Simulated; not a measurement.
PbTe as a honeycomb monolayer at its r2SCAN geometry, run in a plane-wave code at 3 levels of theory. The calculation is spin-unpolarised, and the structure need not be a phase that has been made.

The LDA input:
```yaml
crystal:
  lattice:
    - [4.2877691063, 0.0, 0.0]
    - [-2.1438845531, 3.7133169716, 0.0]
    - [0.0, 0.0, 27.1581898913]
  atoms:
    - { symbol: Pb, position: [0.3333333333, 0.6666666667, 0.2710474224] }
    - { symbol: Te, position: [0.6666666667, 0.3333333333, 0.3328219837] }
  periodic: [true, true, false]
kpoints:
  mp_grid: { grid: [12, 12, 1] }
  band_path:
    path: [[0.0, 0.0, 0.0], [0.5, 0.0, 0.0], [0.3333333333, 0.3333333333, 0.0]]
    npoints: 1
hamiltonian:
  xc: lda
scf:
  occupations: { method: fixed }
  n_extra_bands: 4
output:
  forces: true
  stress: true
  eigenvalues: true
```

Main results, then, where recorded, the levels near the gap in eV from the Fermi energy (columns number the bands from 0), one row a point of the path (Γ, M, K):
```
Crystal: 2 atoms, lattice volume = 432.409 Å³
Symmetry: 6 space group operations
Space group: P3m1 (ITA 156)
```
```
Basis set: ecut = 420 eV, 8389 PW (Γ)
k-points: 19 of 144 (time reversal used)
SCF converged after 8 iterations
Free energy (F): -18429.548668 eV
Fermi energy:    -5.236805 eV
--- Forces (eV/Å), atoms counted from 1 ---
  atom   1  Pb      0.00000      0.00000      0.28328
  atom   2  Te      0.00000      0.00000    -0.28348
--- 2D stress c σ (N/m, compression-positive) ---
       -1.016604       0.000000       0.000000
        0.000000      -1.016604       0.000000
        0.000000       0.000000       0.000000
  P = ½ c Tr σ = -1.0166 N/m
```
```tsv
band_11	band_12	band_13	band_14	band_15	band_16	band_17
-6.616	-0.315	0.000	0.000	1.569	3.686	3.686
-7.493	-2.421	-1.117	-1.074	2.054	3.059	4.069
-7.628	-2.679	-1.578	-1.177	2.115	3.609	4.051
```

With LDA the gap is 1.57 eV and direct, at Γ.

Question: Another run on the same cell gave
```
Basis set: ecut = 420 eV, 8389 PW (Γ)
k-points: 7 of 36 (time reversal used)
hybrid outer 1: dexx = +5.773e-3 eV, tail = 5.28e-5 eV
hybrid outer 2: dexx = +2.804e-7 eV, tail = 8.94e-9 eV, Δε = 1.95e-3 eV, ΔF = 1.30e-2 eV/Å
hybrid outer 3: dexx = +1.251e-10 eV, tail = 1.23e-10 eV, Δε = 2.85e-5 eV, ΔF = 6.72e-5 eV/Å
hybrid SCF converged: 3 outer / 14 inner (+5 warm-up)
Free energy (F): -18894.876649 eV
Fermi energy:    -5.399233 eV
--- Forces (eV/Å), atoms counted from 1 ---
  atom   1  Pb      0.00000      0.00000      0.09220
  atom   2  Te      0.00000      0.00000    -0.09221
--- 2D stress c σ (N/m, compression-positive) ---
       -0.096133       0.000000       0.000000
        0.000000      -0.096133       0.000000
        0.000000       0.000000       0.000000
  P = ½ c Tr σ = -0.0961 N/m
```
```tsv
band_11	band_12	band_13	band_14	band_15	band_16	band_17
-6.960	-0.285	0.000	0.000	2.258	4.453	4.453
-7.954	-2.606	-1.223	-1.120	2.710	3.734	4.874
-8.097	-2.903	-1.734	-1.231	2.764	4.375	4.832
```
Which level of theory and mesh gave it?

Answer: It is HSE06, judged by the exchange loop and the size of the gap (a near hybrid could fit too), on 6×6×1; the blocks that differ from the first input, but for the band path:
```yaml
kpoints:
  mp_grid: { grid: [6, 6, 1] }
hamiltonian:
  xc: hse06
```
The HSE06 gap is direct at Γ: 2.26 eV. The mean stress, -0.1 N/m, is small, and the program warns that its thresholds are loose for a hybrid's stress.

r2SCAN0. Against the first input these blocks differ (the band path and keys that only write files left aside):
```yaml
kpoints:
  mp_grid: { grid: [6, 6, 1] }
hamiltonian:
  xc: r2scan0
```

```
Basis set: ecut = 500 eV, 10953 PW (Γ)
k-points: 7 of 36 (time reversal used)
Exchange kernel: α = 0.2500, full range, Wigner–Seitz truncation, v(0) = 21437.2506 eV·Å³, q-mesh 6×6×1
hybrid outer 1: dexx = +4.454e-3 eV, tail = 2.33e-5 eV
hybrid outer 2: dexx = +3.748e-7 eV, tail = 7.56e-9 eV, Δε = 2.21e-3 eV, ΔF = 1.09e-2 eV/Å
hybrid outer 3: dexx = +1.479e-10 eV, tail = 3.89e-10 eV, Δε = 5.51e-5 eV, ΔF = 1.65e-4 eV/Å
hybrid SCF converged: 3 outer / 15 inner (+5 warm-up)
Free energy (F): -18913.664800 eV
Fermi energy:    -5.893258 eV
--- Forces (eV/Å), atoms counted from 1 ---
  atom   1  Pb      0.00000      0.00000      0.21375
  atom   2  Te      0.00000      0.00000    -0.21375
--- 2D stress c σ (N/m, compression-positive) ---
       -0.373148       0.000000       0.000000
        0.000000      -0.373148       0.000000
        0.000000       0.000000       0.000000
  P = ½ c Tr σ = -0.3731 N/m
```
```tsv
band_11	band_12	band_13	band_14	band_15	band_16	band_17
-7.174	-0.311	0.000	0.000	3.123	5.299	5.299
-8.207	-2.709	-1.277	-1.176	3.560	4.607	5.752
-8.361	-3.018	-1.808	-1.292	3.584	5.296	5.745
```

With r2SCAN0 the gap is 3.12 eV and direct, at Γ. The mean stress, -0.4 N/m, is small, and the program warns that its thresholds are loose for a hybrid's stress.

The hybrids run on coarser meshes, which limits their stresses and small splittings of levels.

Totals of different functionals can't be compared.

Spin-orbit coupling is left out; in compounds of Pb, Bi, Tl or Hg it can lower a gap by up to about 1 eV, split its edges or invert the bands.

The meshes of the hybrids are coarse, so their gaps aren't converged to the digits shown.

For some runs the program warns that the potential is rough where the density is thin, which bears on empty states near the vacuum.

Run times: 6 timed runs behind this (inputs of 2 atoms) took 8 to 65 s of wall time each (median 42 s), on 2 threads of AMD EPYC 7R13 (Zen 3), plus one NVIDIA H100 GPU for 4 of the runs. For example: LDA single point, 8 s on 2 threads; r2SCAN relaxation, 38 s on one NVIDIA H100 GPU, with 2 threads; r2SCAN0 single point, 64 s on one NVIDIA H100 GPU, with 2 threads; HSE06 single point, 65 s on one NVIDIA H100 GPU, with 2 threads. Each time covers all that its run computed. The hosts were shared, so the times are rough. The program was a development build.
